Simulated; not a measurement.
# TlBr (rocksalt type): Wannier functions and tight-binding models, part 2 of 2

Where do the localised orbitals of TlBr (rocksalt type) sit, how far are they spread, and how do the settings change that? The runs, in order: PBE, anion s p, 4×4×4; PBE, anion s p, 6×6×6; PBE, anion p, 4×4×4; r2SCAN, anion s p, 4×4×4; r2SCAN, anion p, 4×4×4; HSE06, anion s p, 4×4×4 (level, trial orbitals, Wannier mesh).

Plane waves, PAW; no spin-orbit coupling unless a run is so named.

## Step 5: r2SCAN, anion s p, 4×4×4

input.yaml reads:

```yaml
crystal:
  lattice:
    - [0.0, 3.3407209326, 3.3407209326]
    - [3.3407209326, 0.0, 3.3407209326]
    - [3.3407209326, 3.3407209326, 0.0]
  atoms:
    - { symbol: Tl, position: [0.0, 0.0, 0.0] }
    - { symbol: Br, position: [0.5, 0.5, 0.5] }
kpoints:
  mp_grid: { grid: [6, 6, 6] }
  band_path:
    path:
      - [[0.0, 0.0, 0.0], [0.5, -5.09999206121e-35, 0.5], [0.625, 0.25, 0.625]]
      - [[0.375, 0.375, 0.75], [0.0, 0.0, 0.0], [0.5, 0.5, 0.5], [0.5, 0.25, 0.75], [0.5, -5.09999206121e-35, 0.5]]
    npoints: 10
hamiltonian:
  xc: r2scan
scf:
  occupations: { method: fixed }
  n_extra_bands: 6
output:
  forces: false
  stress: false
  eigenvalues: true
  wannier:
    kmesh: [4, 4, 4]
    projections: [{ species: Br, l: s, shell: 4 }, { species: Br, l: p, shell: 4 }]
    minimise: true
    write_hr: true
    conv_tol: 1.0e-08
    max_iter: 3000
  write_density: true
  write_potential: true
  elf: true
  volumetric_format: npy
```

On the command line:

```sh
dft run input.yaml --threads 4 --pin off --max-ram 3686MiB --backend cpu --events-out ev --progress --plain --runs-dir out
```

The program printed (excerpt; [...] marks lines left out):

```text
Warning: RAYON_NUM_THREADS=4 ignored (pool sized by the plan → 4); use --threads N
scf.n_extra_bands = 6 over 10 filled bands (N_el = 20.0): the run solves 16 bands
[...]
Pseudopotentials: kind: paw
Pseudopotential: Tl, paw, valence charge 13, recommended cutoff 500 eV (meta_gga), Tl.paw
Pseudopotential: Br, paw, valence charge 7, recommended cutoff 500 eV (meta_gga), Br.paw
Functional definition: r2SCAN
[...]
Crystal: 2 atoms, lattice volume = 74.568 Å³
Basis set: ecut = 500 eV, 1917 PW (Γ), exchange–correlation on 144×144×144 points (64 copies of the dense FFT grid, shifted against one another)
Bands: 16, of which v1, the nominal top of the filled ones, is band 10 counted from 1 (9 counted from 0)
Symmetry: 48 space group operations
Space group: Fm-3m (ITA 225), of the structure as read, at distance tolerance 4.2e-5 Å
k-points: 16 of 216
[...]
NSCF: frozen V_eff on 62 k-points
NSCF: frozen V_eff on 11 k-points
the Wannier pass solved 11 of the 64 points of its mesh, and has the states at the others by symmetry: states obtained by the crystal's operations at points that were solved too leave a residual of 2.20e-13 eV (read by the count's bands and the next), within 6.67e-6 eV
SCF converged after 6 iterations
Free energy (F): -14253.385435 eV
[...]
E sigma→0 (E₀):  -14253.385435 eV
Fermi energy:    3.379098 eV
[...]
--- Band table (eV; the first three rows and the last of 16) ---
  k-point 0: bands = ["-10.9250", "-6.9897", "-6.9897", "-6.9897", "-6.9713", "-6.9713", "-0.7298", "1.6727", "1.6727", "1.6727", "10.0345", "10.0345", "10.0345", "11.9871", "11.9871", "11.9871"]
[...]
Wannier search: line search 1 of at most 3000: gauge-dependent spread (as the search counts it) 1.7363413 Å², largest recent change 2.2e-2 Å² and fall left 1.8e-5 Å² against conv_tol 1.0e-8 Å², 0 stops escaped
```

Run time: 4.3 s. Hardware: 4 threads of Arm Neoverse N1, shared host; peak memory 0.46 GiB.

wannier.win names the bands that the functions span: 1, 8-10 (counted from 1; 10 are filled).

The head of wannier.spreads.toml:

```toml
omega_i_ang2 = 9.569540652803553
omega_d_ang2 = 0.004683531017821258
omega_od_ang2 = 1.0495565924323567
omega_total_ang2 = 10.623780776253732
least_projectability = 0.46027862993034213
b_vectors_match_mmn = true
n_iter = 28
converged = true
rejected_fitted_steps = 0
```

The functions (centres in Å, on-site energies from the top of the filled bands):

| n | x | y | z | spread (Å²) | on-site (eV) | nearest atoms | distance (Å) |
| --- | --- | --- | --- | --- | --- | --- | --- |
| 1 | 3.078 | 3.603 | 3.603 | 2.656 | -4.793 | Br2 | 0.45 |
| 2 | 3.603 | 3.603 | 3.078 | 2.656 | -4.793 | Br2 | 0.45 |
| 3 | 3.078 | 3.078 | 3.078 | 2.656 | -4.793 | Br2 | 0.45 |
| 4 | 3.603 | 3.078 | 3.603 | 2.656 | -4.793 | Br2 | 0.45 |

Along the path each interpolated band stays within 0.00, 0.09, 0.02, 0.05 eV of the nearest computed level, from the lowest band up.

## Step 6: r2SCAN, anion p, 4×4×4

input.yaml: that of step 5 with these lines changed.

```diff
@@ -26,3 +26,3 @@
     kmesh: [4, 4, 4]
-    projections: [{ species: Br, l: s, shell: 4 }, { species: Br, l: p, shell: 4 }]
+    projections: [{ species: Br, l: p, shell: 4 }]
     minimise: true
```

On the command line:

```sh
dft run input.yaml --threads 4 --pin off --max-ram 3686MiB --backend cpu --events-out ev --progress --plain --runs-dir out
```

The program printed (excerpt; [...] marks lines left out):

```text
Warning: RAYON_NUM_THREADS=4 ignored (pool sized by the plan → 4); use --threads N
scf.n_extra_bands = 6 over 10 filled bands (N_el = 20.0): the run solves 16 bands
[...]
[... 4 set-up lines as earlier in the session ...]
[...]
Crystal: 2 atoms, lattice volume = 74.568 Å³
Basis set: ecut = 500 eV, 1917 PW (Γ), exchange–correlation on 144×144×144 points (64 copies of the dense FFT grid, shifted against one another)
Bands: 16, of which v1, the nominal top of the filled ones, is band 10 counted from 1 (9 counted from 0)
[... 2 set-up lines as earlier in the session ...]
k-points: 16 of 216
[...]
NSCF: frozen V_eff on 62 k-points
NSCF: frozen V_eff on 11 k-points
the Wannier pass solved 11 of the 64 points of its mesh, and has the states at the others by symmetry: states obtained by the crystal's operations at points that were solved too leave a residual of 2.20e-13 eV (read by the count's bands and the next), within 6.67e-6 eV
SCF converged after 6 iterations
Free energy (F): -14253.385435 eV
[...]
E sigma→0 (E₀):  -14253.385435 eV
Fermi energy:    3.379098 eV
[...]
--- Band table (eV; the first three rows and the last of 16) ---
  k-point 0: bands = ["-10.9250", "-6.9897", "-6.9897", "-6.9897", "-6.9713", "-6.9713", "-0.7298", "1.6727", "1.6727", "1.6727", "10.0345", "10.0345", "10.0345", "11.9871", "11.9871", "11.9871"]
[...]
Wannier search: line search 1 of at most 3000: gauge-dependent spread (as the search counts it) 0.3464408 Å², largest recent change 1.6e-3 Å² and fall left 6.0e-13 Å² against conv_tol 1.0e-8 Å², 0 stops escaped
```

It took 4.2 s on 4 threads of Arm Neoverse N1, shared host; peak memory 0.46 GiB.

wannier.win names the bands that the functions span: 8-10 (counted from 1; 10 are filled).

The head of wannier.spreads.toml:

```toml
omega_i_ang2 = 9.946958970627026
omega_d_ang2 = 0.0000000000000000000031583760196985654
omega_od_ang2 = 0.26764709629290834
omega_total_ang2 = 10.214606066919934
least_projectability = 0.460278629930342
b_vectors_match_mmn = true
n_iter = 23
converged = true
rejected_fitted_steps = 1
```

The functions (centres in Å, on-site energies from the top of the filled bands):

```csv
n,x,y,z,spread (Å²),on-site (eV),nearest atoms,distance (Å)
1,3.341,3.341,3.341,3.405,-1.666,Br2,0.00
2,3.341,3.341,3.341,3.405,-1.666,Br2,0.00
3,3.341,3.341,3.341,3.405,-1.666,Br2,0.00
```

Along the path each interpolated band stays within 0.10, 0.01, 0.05 eV of the nearest computed level, from the lowest band up.

## Step 7: HSE06, anion s p, 4×4×4

input.yaml reads:

```yaml
crystal:
  lattice:
    - [0.0, 3.3407209326, 3.3407209326]
    - [3.3407209326, 0.0, 3.3407209326]
    - [3.3407209326, 3.3407209326, 0.0]
  atoms:
    - { symbol: Tl, position: [0.0, 0.0, 0.0] }
    - { symbol: Br, position: [0.5, 0.5, 0.5] }
kpoints:
  mp_grid: { grid: [4, 4, 4] }
  band_path:
    path:
      - [0.0, 0.0, 0.0]
      - [0.5, 0.0, 0.5]
      - [0.625, 0.25, 0.625]
      - [0.375, 0.375, 0.75]
      - [0.5, 0.5, 0.5]
      - [0.5, 0.25, 0.75]
      - [0.0, 0.0, 0.5]
    npoints: 1
hamiltonian:
  xc: hse06
scf:
  occupations: { method: fixed }
  n_extra_bands: 6
output:
  forces: false
  stress: false
  eigenvalues: true
  wannier:
    kmesh: [4, 4, 4]
    projections: [{ species: Br, l: s, shell: 4 }, { species: Br, l: p, shell: 4 }]
    minimise: true
    write_hr: true
    conv_tol: 1.0e-08
    max_iter: 3000
```

On the command line:

```sh
dft run input.yaml --threads 4 --pin off --max-ram 3686MiB --backend cpu --events-out ev --progress --plain --runs-dir out
```

The program printed (excerpt; [...] marks lines left out):

```text
Warning: RAYON_NUM_THREADS=4 ignored (pool sized by the plan → 4); use --threads N
scf.n_extra_bands = 6 over 10 filled bands (N_el = 20.0): the run solves 16 bands
[...]
[... 3 set-up lines as earlier in the session ...]
Functional definition: HSE06
[...]
davidson cushion auto → on  (no smearing: the cushion is to keep the highest requested band from converging to the state above it; pin scf.eigensolver.cushion to override)
Crystal: 2 atoms, lattice volume = 74.568 Å³
Basis set: ecut = 420 eV, 1459 PW (Γ)
Bands: 16, of which v1, the nominal top of the filled ones, is band 10 counted from 1 (9 counted from 0)
[... 2 set-up lines as earlier in the session ...]
k-points: 8 of 64
[...]
hybrid SCF converged: 2 outer / 7 inner (+2 warm-up), last move |dexx| = 2.12e-7 eV, tail = 1.94e-7 eV
Stability not checked: this state was not tested for a lower state beside it, because the functional holds exact exchange (a hybrid, or Hartree-Fock), whose exchange loop this test does not read (fock_operator; see scf.lower_state_search)
Free energy (F): -14234.465729 eV
Frozen-core exchange: fock
[...]
E sigma→0 (E₀):  -14234.465729 eV
Fermi energy:    3.203089 eV
[...]
--- Band table (eV; the first three rows and the last of 8) ---
  k-point 0: bands = ["-11.9473", "-8.1699", "-8.1699", "-8.1699", "-8.1695", "-8.1695", "-1.0796", "1.2492", "1.2492", "1.2492", "10.3797", "10.3797", "10.3797", "12.1958", "12.1958", "12.1958"]
[...]
Wannier search: line search 1 of at most 3000: gauge-dependent spread (as the search counts it) 1.7885034 Å², largest recent change 2.4e-2 Å² and fall left 2.4e-5 Å² against conv_tol 1.0e-8 Å², 0 stops escaped
```

Wall time 48 s (4 threads of Arm Neoverse N1, shared host); peak memory 0.88 GiB.

wannier.win names the bands that the functions span: 1, 8-10 (counted from 1; 10 are filled).

The head of wannier.spreads.toml:

```toml
omega_i_ang2 = 9.791180530612877
omega_d_ang2 = 0.005392904739228669
omega_od_ang2 = 1.1043558351290925
omega_total_ang2 = 10.900929270481198
least_projectability = 0.4363947995745482
b_vectors_match_mmn = true
n_iter = 28
converged = true
rejected_fitted_steps = 0
```

The functions (centres in Å, on-site energies from the top of the filled bands):

| n | x | y | z | spread (Å²) | on-site (eV) | nearest atoms | distance (Å) |
| --- | --- | --- | --- | --- | --- | --- | --- |
| 1 | 3.080 | 3.602 | 3.602 | 2.725 | -5.159 | Br2 | 0.45 |
| 2 | 3.602 | 3.602 | 3.080 | 2.725 | -5.159 | Br2 | 0.45 |
| 3 | 3.080 | 3.080 | 3.080 | 2.725 | -5.159 | Br2 | 0.45 |
| 4 | 3.602 | 3.080 | 3.602 | 2.725 | -5.159 | Br2 | 0.45 |

## Step 8: All runs side by side

```csv
run,functions,total spread (Å²),invariant part (Å²),mean spread (Å²),largest miss of a band (eV),time
"PBE, anion s p, 4×4×4",4,10.623,9.613,2.656,0.07,2.2 s
"PBE, anion s p, 6×6×6",4,11.662,10.607,2.916,0.04,2.9 s
"PBE, anion p, 4×4×4",3,10.218,9.989,3.406,0.07,2.2 s
"r2SCAN, anion s p, 4×4×4",4,10.624,9.570,2.656,0.09,4.3 s
"r2SCAN, anion p, 4×4×4",3,10.215,9.947,3.405,0.10,4.2 s
"HSE06, anion s p, 4×4×4",4,10.901,9.791,2.725,not checked,48 s
```

## Step 9: Summary of results

The summary covers parts 1 to 2.

```
                              quantity                         value
   total spread, PBE, anion s p, 4×4×4     10.62 Å² over 4 functions
   total spread, PBE, anion s p, 6×6×6     11.66 Å² over 4 functions
     total spread, PBE, anion p, 4×4×4     10.22 Å² over 3 functions
total spread, r2SCAN, anion s p, 4×4×4     10.62 Å² over 4 functions
  total spread, r2SCAN, anion p, 4×4×4     10.21 Å² over 3 functions
 total spread, HSE06, anion s p, 4×4×4     10.90 Å² over 4 functions
              centres of the first set  0.45 Å from the nearest atom
```

With PBE, anion s p, 4×4×4 the 4 functions move off the atoms, with a mean spread of 2.66 Å²; 90 % of the total is gauge invariant. The total spread goes from 10.62 Å² on 4×4×4 to 11.66 Å² on 6×6×6: finite differences in k understate it on coarse meshes, while the largest miss of a band goes from 0.07 to 0.04 eV. On one set and mesh the functional gives 10.62 (PBE), 10.62 (r2SCAN), 10.90 (HSE06) Å².
